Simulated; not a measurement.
The system is RuSe2.

```xyz
3
Lattice="1.9101 1.1028 5.7748 -1.9101 1.1028 5.7748 0.0000 -2.2055 5.7748" Properties=species:S:1:pos:R:3 pbc="T T T"
Ru    0.0000    0.0000    0.0000
Se    0.0000    0.0000    4.3658
Se    0.0000    0.0000   12.9587
```

The cell was built by a generator and needn't be a form met in nature.

Alike in all runs: program unnamed; functional LDA; potentials or basis built-in PAW; cutoff 420 eV (not typed: the program's choice for these potentials); k mesh 6 × 6 × 6; occupations gaussian, width 0.05 eV; hubbard terms Ru d U = 3 eV.

Starts and where they ended:

| start | free energy over the lowest (meV/atom) | net moment (μB) | site or absolute moments (μB) | gap |
| --- | --- | --- | --- | --- |
| collinear spin, ferromagnetic start of up to 3 μB; fixed moment 3 | 218.3 | 3.00 | Ru +2.04; Se +0.20 | - |
| collinear spin, random start of up to 0.15 μB | 0.0 | 1.15 | Ru +1.00; Se -0.01 | none (metal or under the smearing width) |
| collinear spin, ferromagnetic start of up to 1 μB | 14.1 | 1.92 | Ru +1.50; Se +0.07 | none (metal or under the smearing width) |
| collinear spin, program default start | 14.1 | 1.92 | Ru +1.50; Se +0.07 | none (metal or under the smearing width) |

The spin-polarised runs without a constraint all converged, yet they end up to 14 meV/atom apart: a converged run can sit in a state that isn't the lowest. Runs with fixed or held moments lie higher by the price of the constraint. A still lower state may exist.

Caveats: the magnetic or orbital state may not be the lowest; the cell is far from rest, so the order of the states can change on relaxing; forces of over 1 eV/Å show positions far from the minimum, so gaps and moduli don't describe the material at rest (some runs); the total moment is fixed, so each spin has its own Fermi level (some runs).

Run times: 4 timed runs behind this (LDA+U single point; inputs of 3 atoms) needed 56 s to 4.1 min of wall time each, on 2 threads of Arm Neoverse V1. Launch command: `dft run input.yaml --threads 2 --pin off --max-ram 5632MiB --backend cpu --events-out ev --progress --plain --runs-dir out`. The hosts were shared with other jobs. The program was a development build.
